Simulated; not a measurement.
# Deforming YbN

```yaml
crystal:
  lattice:
    - [0.00000, 2.40047, 2.40047]
    - [2.40047, 0.00000, 2.40047]
    - [2.40047, 2.40047, 0.00000]
  atoms:
    - { symbol: Yb, position: [0.00000, 0.00000, 0.00000] }
    - { symbol: N, position: [0.50000, 0.50000, 0.50000] }
```

Atom numbers follow the list: Yb1, N2.

The structure comes from a relaxation in the same program, started in the rocksalt type, and has space group Fm-3m. Whether it is a known phase or the ground state wasn't checked.

Semilocal functionals without a Hubbard term describe localised f shells poorly; where the shell is localised, the real material differs.

Spin–orbit coupling is left out, though it moves levels of the heavy atoms by tenths of an eV or more.

The calculation used DFT, PBE, all-electron PAW with datasets made for the crystal, scalar-relativistic.

Settings: a Γ-centred 14×14×14 k mesh, Fermi–Dirac smearing of 0.08 eV, cutoff 320 eV (chosen by the program for this cell), no spin polarisation.

The unchanged cell is at 0.03 GPa.

In a metal, stresses and small energies carry noise from the k mesh.

x, y and z are the Cartesian axes of the cell as listed; fractional coordinates follow a strain, and an engineering shear is twice the off-diagonal strain component.

Problem. With this change (xy engineering shear strain of +3 %), what becomes of the energy and stress?

Solution. Energy change +4 meV/atom; stress change (xx, yy, zz, yz, xz, xy) 0.07, 0.07, -0.05, 0.00, 0.00, -3.24 GPa, compression positive.

Problem. With this change (xy engineering shear strain of +2 %), what becomes of the energy and stress?

Solution. Energy change +2 meV/atom; stress change (xx, yy, zz, yz, xz, xy) 0.03, 0.03, -0.02, 0.00, 0.00, -2.16 GPa, compression positive.

With atom 1 (Yb) moved by (0.0500, 0.0000, 0.0000) Å: energy change +2 meV/atom; stress change (xx, yy, zz, yz, xz, xy) 0.40, -0.05, -0.05, 0.00, 0.00, 0.00 GPa, compression positive; change of the force on Yb1 (-0.197, 0.000, 0.000) eV/Å.

Problem. What force constant does this one finite step give for Yb1 along its displacement (all its periodic images move with it)?

Solution. k = −ΔF·u/|u|² = 3.94 eV/Å², so the force pulls the atom back.

Time and hardware: 4 timed runs behind this (inputs of 2 atoms) needed 23 to 79 s of wall time each, on one thread of Arm Neoverse V2. Launch command: `dft run input.yaml --threads 1 --pin off --max-ram 2048MiB --backend cpu --events-out ev --progress --plain --runs-dir out`. The hosts were shared, and the program was a development build.
